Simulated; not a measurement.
The calculation used an electronic-structure code, DFT PBE, scalar-relativistic, plane waves, PAW. All cells share a 420 eV cutoff and Γ-centred k meshes spaced at most about 0.3 Å⁻¹ (about 0.25 or finer for metals, 2π included). No spin polarisation in the final relaxations.

Temperature and zero-point effects are left out. All come from trial cells, and lower structures may exist.

**Question.** Which of these relaxed structures of AlCu3 is the lowest in energy?
A.

```cif
data_structure
_symmetry_space_group_name_H-M 'P-6m2'
_symmetry_Int_Tables_number 187
_cell_length_a 2.6800
_cell_length_b 2.6800
_cell_length_c 8.2337
_cell_angle_alpha 90.000
_cell_angle_beta 90.000
_cell_angle_gamma 120.000
_cell_volume 51.21
loop_
_atom_site_label
_atom_site_type_symbol
_atom_site_symmetry_multiplicity
_atom_site_Wyckoff_symbol
_atom_site_fract_x
_atom_site_fract_y
_atom_site_fract_z
_atom_site_occupancy
Al1 Al 1 f 0.66667 0.33333 0.50000 1
Cu1 Cu 2 h 0.33333 0.66667 0.75057 1
Cu2 Cu 1 e 0.66667 0.33333 0.00000 1
```

B.

```cif
data_structure
_symmetry_space_group_name_H-M 'R-3m:H'
_symmetry_Int_Tables_number 166
_cell_length_a 8.2284
_cell_length_b 8.2284
_cell_length_c 2.5955
_cell_angle_alpha 90.000
_cell_angle_beta 90.000
_cell_angle_gamma 120.000
_cell_volume 152.19
loop_
_atom_site_label
_atom_site_type_symbol
_atom_site_symmetry_multiplicity
_atom_site_Wyckoff_symbol
_atom_site_fract_x
_atom_site_fract_y
_atom_site_fract_z
_atom_site_occupancy
Al1 Al 3 a 0.00000 0.00000 0.00000 1
Cu1 Cu 9 e 0.83333 0.66667 0.66667 1
```

**Answer.** B. It has Al and Cu ordered on bcc sites, space group R-3m (No. 166); the next, A, with Al and Cu ordered on hcp sites, space group P-6m2 (No. 187), lies 45 meV/atom higher. Counting all near atoms (those within 1.25 times the shortest distance at each site; a plus sign parts nearer from farther groups), the lowest has Al 8+6, Cu 8+6 and the next has Al 12, Cu 12.

Cells relaxed within their symmetry can be saddle points. Some candidate types were left out of the draw beforehand, so a known form may be missing.

Of two of the runs behind this (PBE cell relaxation; inputs of 4 atoms), the shorter took 69 s of wall time and the longer 2 min, on one thread of Intel Xeon 6975P-C (Granite Rapids). Launch command: `dft run input.yaml --threads 1 --pin off --max-ram 2560MiB --backend cpu --events-out ev --progress --plain --runs-dir out`. The hosts were shared with other jobs. The program was a development build.
